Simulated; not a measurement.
# ThP (rocksalt): equation of state, part 2 of 2

Aim: the bulk modulus of ThP (rocksalt) from energies at several volumes around the relaxed one.

unnamed code; DFT HSE06, scalar-relativistic, plane waves, PAW. The steps go on from the part before.

### 5 At 1.040 of the relaxed volume

File input.yaml:

```yaml
crystal:
  lattice:
    - [0.0, 2.9592229105, 2.9592229105]
    - [2.9592229105, 0.0, 2.9592229105]
    - [2.9592229105, 2.9592229105, 0.0]
  atoms:
    - { symbol: Th, position: [0.5, 0.5, 0.5] }
    - { symbol: P, position: [0.0, 0.0, 0.0] }
basis:
  ecutwfc: 420
  ecutrho_ratio: 4
kpoints:
  mp_grid: { grid: [6, 6, 6] }
hamiltonian:
  xc: hse06
scf:
  occupations: { method: gaussian, width: 0.05 }
output:
  forces: true
  stress: true
  eigenvalues: true
  write_density: true
  write_potential: true
  elf: true
  volumetric_format: npy
```

On the command line:

```sh
> dft run input.yaml --threads 4 --pin off --max-ram 8192MiB --backend cpu --events-out ev --progress --plain --runs-dir out
```

Standard output:

```text
Warning: output.stress: scf.convergence.dr2_threshold = 1e-7 eV (the SCF's general default) is looser than the 2e-10 eV advised for a printed stress (1e-10 eV for each atom of the cell: 2). What an SCF threshold leaves in a stress goes as its square root, and in the free energy as the threshold itself, and one threshold admits the most on a small cell: of the crystals measured, under no hybrid functional and no lock of the moments, on runs that ended without the residual-converged pass, on stresses that held no estimate of that error, the worst erred by over 100 MPa in a component at 1e-7 eV an atom and by under 5 at 1e-10. Set scf.convergence.dr2_threshold to 2e-10 eV or tighter. The threshold is an SCF's pass mark: one that does not reach it within its budget of iterations ends unconverged, or closes short of it on a stop that the run arms, and scf.convergence.dr2_threshold's page says what that costs each kind of run
Warning: output.stress: scf.exx.energy_threshold = 1e-6 eV is looser than the 2e-8 eV advised for a stress under a hybrid functional (1e-8 eV for each atom of the cell: 2). Every SCF of the exchange loop can meet its threshold on dr2 while the loop round them stops early: no threshold on dr2 bounds what that leaves in the stress. Set scf.exx.energy_threshold to 2e-8 eV or tighter. The threshold is the loop's pass mark: a loop that does not reach it within its budget of cycles ends unconverged, and scf.exx.energy_threshold's page has the law
Warning: RAYON_NUM_THREADS=4 ignored (pool sized by the plan → 4); use --threads N
Engine: dft, aarch64-unknown-linux-gnu
Pseudopotentials: kind: paw
Pseudopotential: Th, paw, valence charge 12, recommended cutoff 420 eV (normal), Th.paw
Pseudopotential: P, paw, valence charge 5, recommended cutoff 420 eV (normal), P.paw
Functional definition: HSE06
  parameter a = 0.25
  parameter omega = 0.11/bohr
  exchange = pbe_x - a*pbe_x_sr(omega) + a*exact_x_sr(omega)
  correlation = pbe_c
Crystal: 2 atoms, lattice volume = 51.828 Å³
Basis set: ecut = 420 eV, 965 PW (Γ), exchange–correlation on 60×60×60 points (8 copies of the dense FFT grid, shifted against one another)
Bands: 13, of which v1, the nominal top of the filled ones, is band 9 counted from 1 (8 counted from 0)
Symmetry: 48 space group operations
Space group: Fm-3m (ITA 225), of the structure as read, at distance tolerance 3.7e-5 Å
k-points: 16 of 216
Non-local potential: Th, projectors of the file, l = 0: 3, l = 1: 2, l = 2: 2, l = 3: 3
Non-local potential: P, projectors of the file, l = 0: 2, l = 1: 2, l = 2: 2
PAW form: soft (Blöchl's): semilocal exchange-correlation on the pseudo side does not see the compensation charge
PAW frozen core: Th, regenerated for the run's functional, and the local potential with it (the file was generated under x = pbe(κ = 0.804, μ = 0.2195149727645171), c = pbe(β = 0.06672455060314922))
PAW frozen core: P, regenerated for the run's functional, and the local potential with it (the file was generated under x = pbe(κ = 0.804, μ = 0.2195149727645171), c = pbe(β = 0.06672455060314922))
PAW one-centre angular grid: Th, 590 points (default); XC on 64 Gauss nodes
PAW one-centre angular grid: P, 110 points (default); XC on 64 Gauss nodes
Initial density: superposition of atomic densities (neutral atoms: chi_scale 0, normalization atom), corrected by the library's trained network
Initial wavefunctions: pseudopotential atomic-orbital guess
Functional: x = pbe(κ = 0.804, μ = 0.2195149727645171), c = pbe(β = 0.06672455060314922), warm-up for x = pbe(κ = 0.804, μ = 0.2195149727645171) + 0.25 (exact − pbe) at short range (hse, ω = 0.20786987370883472 Å⁻¹), c = pbe(β = 0.06672455060314922); HSE06 as pw.x's `hse` composes it (authors' and Libxc's form: `xc: wpbeh`)
SCF iter   1: F=—  HF=-13992.488789 eV  |F-HF|=—  |Δ(HF+E_count)|=         —  Δρ=1.60e-3  dr2=7.47e-4  ethr=1.77e-3  ⟨swp⟩=5.9  Hψ=1055  notcnv=0
preconditioner: auto → none  [insulator: Δε(μ)=0.132 eV  Ē_g=11.185 eV  σ=0.050 eV  W_gap=0.88  n_scr=14 (ndim 8)  ℏωp=20.0 eV  f_vac=0.000  D(μ)=0.56/eV (n_scr^D=0)]
SCF iter   2: F=—  HF=-13992.491474 eV  |F-HF|=—  |Δ(HF+E_count)|=   2.69e-3  Δρ=9.19e-4  dr2=2.53e-4  ethr=4.40e-6  ⟨swp⟩=5.8  Hψ=860  notcnv=0  defer=2
SCF iter   3: F=—  HF=-13992.491496 eV  |F-HF|=—  |Δ(HF+E_count)|=   2.16e-5  Δρ=4.99e-4  dr2=3.84e-5  ethr=1.49e-6  ⟨swp⟩=3.8  Hψ=462  notcnv=0  defer=2
SCF iter   4: F=—  HF=-13992.491542 eV  |F-HF|=—  |Δ(HF+E_count)|=   4.64e-5  Δρ=1.17e-4  dr2=4.91e-6  ethr=2.26e-7  ⟨swp⟩=4.2  Hψ=421  notcnv=0  defer=1
SCF iter   5: F=—  HF=-13992.491544 eV  |F-HF|=—  |Δ(HF+E_count)|=   1.44e-6  Δρ=4.59e-5  dr2=1.57e-6  ethr=2.89e-8  ⟨swp⟩=4.4  Hψ=471  notcnv=0  defer=1
iter 6 solved again at ethr=8.53e-10 eV; its pass at ethr=9.26e-9 eV (dr2=1.45e-7 eV) is discarded
SCF iter   6: F=—  HF=-13992.491543 eV  |F-HF|=—  |Δ(HF+E_count)|=   3.66e-7  Δρ=1.51e-5  dr2=1.04e-7  ethr=8.53e-10  ⟨swp⟩=4.6  Hψ=906  notcnv=0  defer=1
eigensolver tolerance schedule: the retry pair's looser diagonalisation over-reported the residual by 0.39 of it (diagonalisation noise at 0.45 of the residual, at the tolerance the schedule requests for it); recorded, not acted on — ethr = c·dr2/N_el stays at c = 1.0e-1
SCF iter   7: F=—  HF=-13992.491543 eV  |F-HF|=—  |Δ(HF+E_count)|=   1.71e-8  Δρ=1.21e-5  dr2=1.22e-7  ethr=6.12e-10  ⟨swp⟩=2.1  Hψ=352  notcnv=0  defer=1
SCF iter   8: F=—  HF=-13992.491543 eV  |F-HF|=—  |Δ(HF+E_count)|=   4.36e-8  Δρ=3.14e-6  dr2=9.96e-9  ethr=6.12e-10  ⟨swp⟩=3.9  Hψ=422  notcnv=0  defer=1
SCF iter   9: F=—  HF=-13992.491543 eV  |F-HF|=—  |Δ(HF+E_count)|=   2.22e-9  Δρ=1.05e-6  dr2=1.40e-9  ethr=5.86e-11  ⟨swp⟩=5.4  Hψ=608  notcnv=0  defer=1
[... 1 line left out ...]
SCF 1 converged in 10 iterations: F = -13992.491543 eV  dr2 = 1.19e-11
Initial density: handed on by an earlier stage of this run
Initial wavefunctions: those handed on with the density
Functional: x = pbe(κ = 0.804, μ = 0.2195149727645171) + 0.25 (exact − pbe) at short range (hse, ω = 0.20786987370883472 Å⁻¹), c = pbe(β = 0.06672455060314922); HSE06 as pw.x's `hse` composes it (authors' and Libxc's form: `xc: wpbeh`)
Exchange kernel: α = 0.2500, screened, ω = 0.2079 Å⁻¹, Wigner–Seitz truncation, v(0) = 1046.7824 eV·Å³, q-mesh 6×6×6, nearest image of the exchange supercell L = 25.11 Å, pair-density grid 18×18×18, without the augmentation charges, whose exchange is taken in its separable form by FFT convolution over the k-point mesh (sized by the pseudopotential files, 24×24×24 at the most), smooth part of the exact exchange by density-matrix convolution
Frozen-core exchange: fock
[... 2 lines left out ...]
eigensolver tolerance schedule calibrated: the retry pair's looser diagonalisation under-reported the residual by θ = 0.77 (0.25/decade); ethr = c·dr2/N_el runs at the constant in force after the calibration composes with the one it found (an armed cap, an earlier calibration), c = 1.6e-2
preconditioner: auto → none  [insulator: Δε(μ)=0.242 eV  Ē_g=7.591 eV  σ=0.050 eV  W_gap=0.70  n_scr=14 (ndim 8)  ℏωp=15.5 eV  f_vac=0.000  D(μ)=0.73/eV (n_scr^D=0)]
SCF iter   2: F=—  HF=-13995.534468 eV  |F-HF|=—  |Δ(HF+E_count)|=   2.75e-2  Δρ=2.65e-3  dr2=4.71e-3  ethr=6.00e-5  ⟨swp⟩=6.5  Hψ=868  notcnv=0  defer=3
SCF iter   3: F=—  HF=-13995.545290 eV  |F-HF|=—  |Δ(HF+E_count)|=   1.08e-2  Δρ=1.55e-3  dr2=1.40e-3  ethr=3.80e-6  ⟨swp⟩=5.9  Hψ=840  notcnv=0  defer=2
SCF iter   4: F=—  HF=-13995.544795 eV  |F-HF|=—  |Δ(HF+E_count)|=   4.96e-4  Δρ=5.61e-4  dr2=8.01e-5  ethr=1.27e-6  ⟨swp⟩=4.6  Hψ=687  notcnv=0
SCF iter   5: F=—  HF=-13995.544793 eV  |F-HF|=—  |Δ(HF+E_count)|=   2.08e-6  Δρ=9.80e-5  dr2=4.52e-5  ethr=5.83e-8  ⟨swp⟩=4.8  Hψ=655  notcnv=0
SCF iter   6: F=—  HF=-13995.545336 eV  |F-HF|=—  |Δ(HF+E_count)|=   5.43e-4  Δρ=2.95e-4  dr2=1.05e-4  ethr=2.92e-9  ⟨swp⟩=8.4  Hψ=1164  notcnv=0  defer=6
SCF iter   7: F=-13995.545298 eV  HF=-13995.545298 eV  |F-HF|=5.68e-8  |Δ(HF+E_count)|=   3.73e-5  Δρ=1.44e-5  dr2=5.17e-7  ethr=2.92e-9  ⟨swp⟩=7.1  Hψ=938  notcnv=0
SCF 2 stopped early in 7 iterations: F = -13995.545298 eV  dr2 = 5.17e-7
hybrid outer 1: dexx = +1.455e-2 eV, tail = 1.71e-5 eV
Exchange kernel: α = 0.2500, screened, ω = 0.2079 Å⁻¹, Wigner–Seitz truncation, v(0) = 1046.7824 eV·Å³, q-mesh 6×6×6, nearest image of the exchange supercell L = 25.11 Å, pair-density grid 18×18×18, without the augmentation charges, whose exchange is taken in its separable form by FFT convolution over the k-point mesh (sized by the pseudopotential files, 24×24×24 at the most), smooth part of the exact exchange by density-matrix convolution
Frozen-core exchange: fock
SCF iter   1: F=—  HF=-13995.545379 eV  |F-HF|=—  |Δ(HF+E_count)|=         —  Δρ=3.62e-5  dr2=9.91e-7  ethr=5.04e-7  ⟨swp⟩=8.0  Hψ=712  notcnv=0
preconditioner: auto → none  [insulator: Δε(μ)=0.224 eV  Ē_g=7.318 eV  σ=0.050 eV  W_gap=0.67  n_scr=14 (ndim 8)  ℏωp=15.5 eV  f_vac=0.000  D(μ)=0.72/eV (n_scr^D=0)]
SCF iter   2: F=—  HF=-13995.545380 eV  |F-HF|=—  |Δ(HF+E_count)|=   4.01e-8  Δρ=1.60e-5  dr2=1.35e-7  ethr=4.49e-9  ⟨swp⟩=4.6  Hψ=541  notcnv=0
SCF iter   3: F=—  HF=-13995.545380 eV  |F-HF|=—  |Δ(HF+E_count)|=   3.87e-7  Δρ=6.96e-6  dr2=2.29e-8  ethr=4.40e-10  ⟨swp⟩=5.9  Hψ=778  notcnv=0  defer=15
SCF iter   4: F=-13995.545380 eV  HF=-13995.545380 eV  |F-HF|=2.34e-9  |Δ(HF+E_count)|=   6.25e-9  Δρ=2.34e-6  dr2=3.57e-9  ethr=1.12e-10  ⟨swp⟩=4.7  Hψ=662  notcnv=0  defer=3
SCF 3 converged in 4 iterations: F = -13995.545380 eV  dr2 = 3.57e-9
  Residual-converged pass: ⟨swp⟩=3.2  Hψ=486  notcnv=0  max |occ|·‖R‖ = 2.3e-6 eV (tolerance 2.4e-6 eV)  dr2=3.70e-9  dr2_onsite=3.64e-10  max |Δocc| = 2.8e-10
hybrid outer 2: dexx = +5.467e-7 eV, tail = 1.03e-8 eV, Δε = 2.81e-3 eV (about 7.69e-5 eV left of the loop's levels)
hybrid SCF converged: 2 outer / 11 inner (+10 warm-up), last move |dexx| = 5.47e-7 eV, tail = 1.03e-8 eV
Stability not checked: this state was not tested for a lower state beside it, because the functional holds exact exchange (a hybrid, or Hartree-Fock), whose exchange loop this test does not read (fock_operator; see scf.lower_state_search)
Free energy (F): -13995.545380 eV
Frozen-core exchange: fock
Harris-Foulkes:  -13995.545380 eV  (|F-HF|=2.34e-9)
Internal energy: -13995.544483 eV  (E = F + TS)
E sigma→0 (E₀):  -13995.544931 eV
Entropy (-TS):   -0.000897 eV (-0.449 meV/atom)
Fermi energy:    12.852093 eV
--- Per-component energies (eV) ---
  E_band       = -33.213991
  E_kinetic    = 293.342268
  E_local      = -406.130135  (includes V_loc(G=0)·N_el)
  E_nonlocal   = 188.031872
  E_hartree    = 101.358036
  E_xc         = -358.568097
  E_vxc        = -192.528374  (∫ρ·V_xc dr)
  E_exx        = -30.627203  (= α·E_x^exact, valence–valence)
  E_paw        = -12680.946229  (= ΣΔE_a)
  E_vpaw       = -57.391963  (= ΣTr[D̂ρ^β])
  E_aug_tail   = 0.000003  (compensation charges beyond the density's cutoff)
  E_ewald      = -1101.679233
  E_core_change = -0.325764  (= ΣΔE_core)
  E_smearing   = -0.000897  (= −TS)
  E_closure    = 0.000001  (closes the sum)
  Σ components = -13995.545380   (vs F -13995.545380, Δ=0.00e0)
--- Forces (eV/Å), atoms counted from 1 ---
  atom   1  Th     0.00000000    -0.00000000     0.00000000
  atom   2  P     -0.00000000     0.00000000     0.00000000
  max |Σ_I F_I| component: 4.54e-30 eV/Å
--- Stress (GPa, compression-positive) ---
       -4.600138       0.000000      -0.000000
       -0.000000      -4.600138      -0.000000
       -0.000000       0.000000      -4.600138
  P = ⅓ Tr σ = -4.6001 GPa (-46.001 kbar)
--- Band table (eV; the first three rows and the last of 16) ---
  k-point 0: bands = ["-30.1414", "-6.6003", "-6.6003", "-6.6003", "0.0681", "10.6031", "10.6031", "10.6031", "12.8367", "12.8367", "12.8367", "14.0208", "14.0208"]
  k-point 1: bands = ["-30.1313", "-6.8930", "-6.6178", "-6.6178", "0.6153", "9.3134", "9.8609", "9.8609", "12.8115", "13.2991", "13.2991", "14.8688", "14.8688"]
  k-point 2: bands = ["-30.1112", "-7.3962", "-6.6525", "-6.6525", "1.7456", "7.4848", "8.9263", "8.9263", "13.3437", "14.3552", "14.3552", "15.7252", "15.7252"]
  k-point 15: bands = ["-30.0877", "-7.2506", "-7.0194", "-6.9552", "1.1604", "8.8871", "9.6828", "9.7461", "12.3162", "14.6226", "15.6580", "15.7438", "15.8104"]
```

Wall time 16 s (4 threads of Arm Neoverse V2, shared host); peak memory 1.6 GiB.

In short: volume 25.914 Å³/atom, pressure -4.60 GPa, no gap.

Axes a, b and c in the maps are those of this run's conventional cell (a, b, c = 5.918, 5.918, 5.918 Å).

Density in a lattice plane of the grid's cell (edges 5.92 and 5.92 Å, at 0.000 of the third edge), which holds Th and P.

Values in e/Å³, 12 rows by 12 columns:
```
0.53 0.67 0.39 0.23 0.61 1.49 1.23 1.49 0.61 0.23 0.39 0.67
0.51 0.39 0.21 0.13 0.20 0.61 0.91 0.61 0.20 0.13 0.21 0.39
0.30 0.23 0.13 0.09 0.13 0.23 0.30 0.23 0.13 0.09 0.13 0.23
0.91 0.61 0.20 0.13 0.21 0.39 0.51 0.39 0.21 0.13 0.20 0.61
1.23 1.49 0.61 0.23 0.39 0.67 0.53 0.67 0.39 0.23 0.61 1.49
0.48 1.23 0.91 0.30 0.51 0.53 0.03 0.53 0.51 0.30 0.91 1.23
1.23 1.49 0.61 0.23 0.39 0.67 0.53 0.67 0.39 0.23 0.61 1.49
0.91 0.61 0.20 0.13 0.21 0.39 0.51 0.39 0.21 0.13 0.20 0.61
0.30 0.23 0.13 0.09 0.13 0.23 0.30 0.23 0.13 0.09 0.13 0.23
0.51 0.39 0.21 0.13 0.20 0.61 0.91 0.61 0.20 0.13 0.21 0.39
0.53 0.67 0.39 0.23 0.61 1.49 1.23 1.49 0.61 0.23 0.39 0.67
0.03 0.53 0.51 0.30 0.91 1.23 0.48 1.23 0.91 0.30 0.51 0.53
```
Columns run along the first of these edges and rows up along the second, over one cell in 12 and 12 even steps from the bottom left corner. Atoms in the plane (fractional): Th at (0.00, 0.50), Th at (0.50, 0.00), P at (0.00, 0.00), P at (0.50, 0.50).

ELF in the same plane.

Values, 12 rows by 12 columns:
```
0.34 0.72 0.78 0.26 0.59 0.77 0.39 0.77 0.59 0.26 0.78 0.71
0.80 0.78 0.64 0.20 0.17 0.59 0.73 0.59 0.17 0.20 0.64 0.78
0.29 0.26 0.20 0.15 0.20 0.26 0.29 0.26 0.20 0.15 0.20 0.26
0.73 0.59 0.17 0.20 0.64 0.78 0.80 0.78 0.64 0.20 0.17 0.59
0.39 0.77 0.59 0.26 0.78 0.72 0.34 0.71 0.78 0.26 0.59 0.77
0.05 0.39 0.73 0.29 0.80 0.34 0.02 0.34 0.80 0.29 0.73 0.39
0.39 0.77 0.59 0.26 0.78 0.71 0.34 0.72 0.78 0.26 0.59 0.77
0.73 0.59 0.17 0.20 0.64 0.78 0.80 0.78 0.64 0.20 0.17 0.59
0.29 0.26 0.20 0.15 0.20 0.26 0.29 0.26 0.20 0.15 0.20 0.26
0.80 0.78 0.64 0.20 0.17 0.59 0.73 0.59 0.17 0.20 0.64 0.78
0.34 0.71 0.78 0.26 0.59 0.77 0.39 0.77 0.59 0.26 0.78 0.72
0.02 0.34 0.80 0.29 0.73 0.39 0.05 0.39 0.73 0.29 0.80 0.34
```
Columns run along the first of these edges and rows up along the second, over one cell in 12 and 12 even steps from the bottom left corner. Atoms in the plane (fractional): Th at (0.00, 0.50), Th at (0.50, 0.00), P at (0.00, 0.00), P at (0.50, 0.50).

Both are smooth fields of the valence electrons: close to the nuclei they are not physical.

Outside the cores ELF peaks at 0.83 in the shell around P, 0.9 Å from P.

### 6 Energy and pressure against volume

Energies have the smearing extrapolated to zero and count from the lowest point.

```tsv
volume (Å³/atom)	energy (meV/atom)	pressure (GPa)	gap (eV)
23.921	14.60	5.13	metal
24.419	3.12	2.30	metal
24.917	0.00	-0.24	metal
25.416	4.40	-2.54	metal
25.914	15.56	-4.60	metal
```

volume (Å³/atom), energy (meV/atom) and a bar:
```
    23.92       14.6 ############################
    24.42        3.1 ######
    24.92        0.0 
    25.42        4.4 ########
    25.91       15.6 ##############################
```

### 7 What came out

What follows sums up all 2 parts.

```
          quantity           value
                V0  24.866 Å³/atom
                B0         122 GPa
               B0′             4.3
scatter of the fit  0.000 meV/atom
```

**Reading.** A third-order Birch–Murnaghan fit puts the minimum at 24.87 Å³/atom with a bulk modulus of 122 GPa. One per cent of compression takes about 1.2 GPa. These are values at 0 K without zero-point motion. Spin–orbit coupling is left out, though the cell holds Th; in elements this heavy it can shift levels and gaps by tenths of an eV. The program warned that the SCF threshold is loose for the stress of this hybrid run. For a metal under a hybrid functional this mesh is coarse.
